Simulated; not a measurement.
The elements of this relaxed trial crystal are hidden behind letters.

```
lattice vectors (Å)
  -2.0612    2.0612    4.1277
   2.0612   -2.0612    4.1277
   2.0612    2.0612   -4.1277
fractional positions
X 0.0000 0.0000 0.0000
X 0.2500 0.7500 0.5000
X 0.7500 0.2500 0.5000
Z 0.5000 0.5000 0.0000
Q 0.7562 0.7562 0.0000
Q 0.2438 0.2438 0.0000
Q 0.5000 0.0000 0.5000
Q 0.0000 0.5000 0.5000
```

Computed with an electronic-structure code, DFT PBE, scalar-relativistic, plane waves, PAW. Cutoff 420 eV, Γ-centred 10×10×10 mesh (8-atom cell), Gaussian smearing of 0.02 eV, no spin polarisation.

| Property | Result |
| --- | --- |
| Space group | I4/mmm (No. 139) |
| Conventional cell | a = 4.122 Å, c = 8.255 Å |
| Volume per atom | 8.77 Å³ |
| Density | 4.89 g/cm³ |
| Formation energy | −0.865 eV/atom |
| Gap on the 10×10×10 mesh of the 8-atom cell | 2.28 eV |

Energies are uncorrected and count from the elements' standard states at the same level.

**Question.** X is a p-block element of period 3, Z is a p-block element of period 4 and Q is a p-block element of period 2. Which elements are they?

**Answer.** X = Al, Z = Ga, Q = N, so the formula is Al3GaN4. Density times volume gives a mean mass of 4.89 × 8.77/1.6605 = 25.8 u per atom, and this set has 25.8 u. Around Al on a site of symmetry 4/mmm lie 6 N at 2.01–2.06 Å; Ga is surrounded by 6 N at 2.06–2.11 Å; around N on a site of symmetry 4mm lie 5 Al at 2.01–2.06 Å and 1 Ga at 2.11 Å; 2 more sites not described. Other sets within the hints have nearly the same mass, so mass alone doesn't settle it; this one was computed.

Kohn–Sham gaps at this level usually fall short of measured ones. Symmetry constrained the relaxation, so the result can be a saddle point. Another cell of Al3GaN4 relaxed alike, in I-42m, lies 255 meV/atom lower, so this cell isn't the stable form at this level.

Wall times with 8 atoms in the input, where recorded: PBE single point (2 runs), 5.5 to 25 s each; PBE cell relaxation (3 runs), 36 to 70 s each. They ran on one thread of Intel Xeon at 2.7 GHz. Launch command: `dft run input.yaml --threads 1 --pin off --max-ram 2560MiB --backend cpu --events-out ev --progress --plain --runs-dir out`. Each time covers all that its run computed. The hosts were shared, so the times are rough. The program was a development build.
